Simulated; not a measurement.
# Ga₇As under compression: one row to predict

The cell was found from a structure generator's guess, not taken from experiment.

The calculation used DFT PBE, scalar-relativistic, plane waves, PAW. Plane waves to 420 eV, a 6×6×6 mesh through Γ for the 8-atom cell and 0.10 eV Gaussian smearing; no spin polarisation.

```yaml
crystal:
  lattice:
    - [0.00000, 4.24866, 4.24866]
    - [4.24866, 0.00000, 4.24866]
    - [4.24866, 4.24866, 0.00000]
  atoms:
    - { symbol: Ga, position: [0.50000, 0.50000, 0.50000] }
    - { symbol: Ga, position: [0.00000, 0.00000, 0.50000] }
    - { symbol: Ga, position: [0.50000, 0.00000, 0.50000] }
    - { symbol: Ga, position: [0.00000, 0.50000, 0.50000] }
    - { symbol: Ga, position: [0.50000, 0.50000, 0.00000] }
    - { symbol: Ga, position: [0.00000, 0.50000, 0.00000] }
    - { symbol: Ga, position: [0.50000, 0.00000, 0.00000] }
    - { symbol: As, position: [0.00000, 0.00000, 0.00000] }
```

The cell was set to several volumes, with shape and atoms relaxed at each where symmetry leaves them free. Pressure is positive in compression, and energies count from the lowest row. No row has a gap on its mesh.

| row | V (Å³/atom) | P (GPa) | ΔE (meV/atom) |
| --- | --- | --- | --- |
| 1 | 16.872 | 8.82 | 55.4 |
| 2 | 17.448 | ? | ? |
| 3 | 18.023 | 3.62 | 11.9 |
| 4 | 18.598 | 1.63 | 2.7 |
| 5 | 19.173 | 0.00 | 0.0 |
| 6 | 19.748 | -1.33 | 2.6 |
| 7 | 20.324 | -2.42 | 9.4 |
| 8 | 21.091 | -3.64 | 24.0 |

Question: Find B = −V·ΔP/ΔV from rows 4 and 6 and from rows 1 and 3, and from the two its slope B′ and its value B0 at zero pressure.

Answer: Rows 4 and 6 give −(18.598 + 19.748)/2 × (-1.33 − (1.63))/(19.748 − 18.598) = 49.3 GPa at a mean pressure of 0.15 GPa. Rows 1 and 3 give −(16.872 + 18.023)/2 × (3.62 − (8.82))/(18.023 − 16.872) = 78.8 GPa at a mean pressure of 6.22 GPa. So B′ = (78.8 − 49.3)/(6.22 − (0.15)) = 4.86 and B0 = 49.3 − 4.86 × (0.15) = 48.6 GPa. A third-order Birch–Murnaghan fit to all the energies gives B0 = 49.0 GPa and B′ = 5.5.

Question: Estimate the pressure and energy of row 2.

Answer: From row 5, V0 = 19.173 × (1 + (0.00)/48.6) = 19.173 Å³/atom. Murnaghan's form P = (B0/B′)·[(V0/V)^B′ − 1] gives (48.6/4.86) × [(19.173/17.448)^4.86 − 1] = 5.81 GPa; the computed pressure is 5.99 GPa, so the estimate is off by -0.18 GPa. The work of compression from row 3, with the mean of the two pressures, gives ΔE = 11.9 + (5.81 + 3.62)/2 × (18.023 − 17.448)/160.2 × 1000 = 28.8 meV/atom (1 eV/Å³ = 160.2 GPa); the computed value is 29.0 meV/atom.

All volumes keep the k mesh of the relaxed cell. With its atoms moved at random it went lower on a coarse mesh, which no converged run confirmed.

Wall times with 8 atoms in the input, where recorded: PBE single point (7 runs), 9.6 to 12 s each; PBE cell relaxation (2 runs), 22 to 50 s each. They ran on one thread of Arm Neoverse V2. Launch command: `dft run input.yaml --threads 1 --pin off --max-ram 2560MiB --backend cpu --events-out ev --progress --plain --runs-dir out`. The times give a sense of scale, and aren't a controlled comparison. The hosts were shared with other jobs. The program was a development build.
